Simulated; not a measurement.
Molecular dynamics on a 2×2×1 supercell (16 atoms) of Mg2SO (ordering on wurtzite), relaxed with r2SCAN. Forces come from PBEsol: a Nosé-Hoover thermostat at fixed volume, 100 K, steps of 3 fs. Computed, non-magnetic; the trajectory is short and the cell small, so nothing here is a converged average. The structure comes from a prototype and may be hypothetical.

```yaml
crystal:
  lattice:
    - [7.2543416898, 0.0, 0.0]
    - [-3.6271708449, 6.2824441911, 0.0]
    - [0.0, 0.0, 5.9229709337]
  atoms:
    - { symbol: O, position: [0.3333333333, 0.1666666667, -0.0001401527] }
    - { symbol: S, position: [0.1666666667, 0.3333333333, 0.4966184832] }
    - { symbol: Mg, position: [0.3333333333, 0.1666666667, 0.6701691248] }
    - { symbol: Mg, position: [0.1666666667, 0.3333333333, 0.0833525446] }
    - { symbol: O, position: [0.3333333333, 0.6666666667, -0.0001401527] }
    - { symbol: S, position: [0.1666666667, 0.8333333333, 0.4966184832] }
    - { symbol: Mg, position: [0.3333333333, 0.6666666667, 0.6701691248] }
    - { symbol: Mg, position: [0.1666666667, 0.8333333333, 0.0833525446] }
    - { symbol: O, position: [0.8333333333, 0.1666666667, -0.0001401527] }
    - { symbol: S, position: [0.6666666667, 0.3333333333, 0.4966184832] }
    - { symbol: Mg, position: [0.8333333333, 0.1666666667, 0.6701691248] }
    - { symbol: Mg, position: [0.6666666667, 0.3333333333, 0.0833525446] }
    - { symbol: O, position: [0.8333333333, 0.6666666667, -0.0001401527] }
    - { symbol: S, position: [0.6666666667, 0.8333333333, 0.4966184832] }
    - { symbol: Mg, position: [0.8333333333, 0.6666666667, 0.6701691248] }
    - { symbol: Mg, position: [0.6666666667, 0.8333333333, 0.0833525446] }
kpoints:
  mp_grid: { grid: [3, 3, 2] }
hamiltonian:
  xc: pbesol
scf:
  occupations: { method: fermi_dirac, width: 0.02 }
md:
  ensemble: nvt_nose_hoover
  temperature: 100
  timestep: 3.0
  n_steps: 40
  initial_velocities: maxwell_boltzmann
  seed: 5472
```

Run as `dft run input.yaml --threads 4 --pin off --max-ram 3686MiB --backend cpu --events-out ev --progress --plain --runs-dir out`. It took 2.2 min on 4 threads of Arm Neoverse V1 (shared host), load about 0.5 per core; peak host memory 0.84 GiB.

```
step  t (fs)  T (K)  free energy F from step 0 (meV/atom)  kinetic energy (meV/atom)  largest force (eV/Å)
   0       0    100                                   0.0                       12.1                  0.09
   1       3     96                                   0.5                       11.6                  0.25
   2       6     85                                   1.8                       10.4                  0.40
   3       9     72                                   3.5                        8.7                  0.54
   4      12     56                                   5.4                        6.8                  0.68
   5      15     43                                   7.1                        5.2                  0.79
   6      18     32                                   8.3                        3.9                  0.86
   7      21     27                                   9.0                        3.2                  0.89
   8      24     26                                   9.1                        3.1                  0.88
   9      27     29                                   8.7                        3.6                  0.83
  10      30     36                                   8.0                        4.3                  0.75
  11      33     43                                   7.1                        5.2                  0.65
  12      36     50                                   6.3                        6.1                  0.56
  13      39     56                                   5.7                        6.8                  0.49
  14      42     59                                   5.3                        7.2                  0.46
  15      45     60                                   5.3                        7.3                  0.46
  16      48     59                                   5.6                        7.1                  0.50
  17      51     56                                   6.0                        6.8                  0.54
  18      54     53                                   6.5                        6.4                  0.57
  19      57     49                                   7.1                        6.0                  0.61
  20      60     46                                   7.5                        5.6                  0.64
  21      63     44                                   7.9                        5.4                  0.67
  22      66     43                                   8.1                        5.3                  0.69
  23      69     44                                   8.1                        5.3                  0.70
  24      72     46                                   8.0                        5.6                  0.69
  25      75     49                                   7.7                        6.0                  0.66
  26      78     54                                   7.3                        6.6                  0.62
  27      81     59                                   6.8                        7.2                  0.55
  28      84     64                                   6.4                        7.7                  0.47
  29      87     66                                   6.2                        8.1                  0.46
  30      90     67                                   6.3                        8.1                  0.45
  31      93     66                                   6.7                        8.0                  0.49
  32      96     63                                   7.2                        7.6                  0.65
  33      99     59                                   7.8                        7.1                  0.79
  34     102     56                                   8.3                        6.8                  0.88
  35     105     55                                   8.6                        6.7                  0.93
  36     108     57                                   8.5                        6.9                  0.93
  37     111     62                                   8.0                        7.5                  0.88
  38     114     69                                   7.3                        8.3                  0.79
  39     117     76                                   6.5                        9.3                  0.67
  40     120     83                                   5.9                       10.0                  0.53
```

The temperature starts at 100 K, is lowest at step 8 (26 K, 24 fs) and ends at 83 K. The atoms start on their lattice sites with kinetic energy alone, so much of it first passes into potential energy. By the last step the atoms have moved 0.06 Å in the root mean square, the drift of the whole cell taken out, 0.10 Å at most.

Positions (Å) and forces (eV/Å) at step 40:
```
O    1.776   1.037   0.048     0.003  -0.022  -0.093
S    0.005   2.095   2.912     0.174   0.005   0.231
Mg   1.779   1.021   4.028     0.014  -0.179  -0.380
Mg  -0.044   2.135   0.507     0.095  -0.104  -0.146
O    0.022   4.195   0.011     0.019   0.010  -0.192
S   -1.807   5.185   2.938     0.289   0.375   0.123
Mg   0.064   4.186   3.951    -0.106   0.111   0.161
Mg  -1.802   5.173   0.515    -0.050   0.124  -0.201
O    5.441   1.077  -0.014    -0.054  -0.044   0.237
S    3.597   2.083   2.958    -0.230  -0.400  -0.196
Mg   5.440   1.103   3.970     0.002  -0.121  -0.001
Mg   3.527   2.082   0.516     0.317   0.087  -0.119
O    3.637   4.163  -0.042    -0.100   0.060   0.248
S    1.865   5.284   2.927    -0.247   0.039  -0.051
Mg   3.628   4.158   3.916     0.022   0.177   0.498
Mg   1.876   5.285   0.487    -0.146  -0.116  -0.119
```
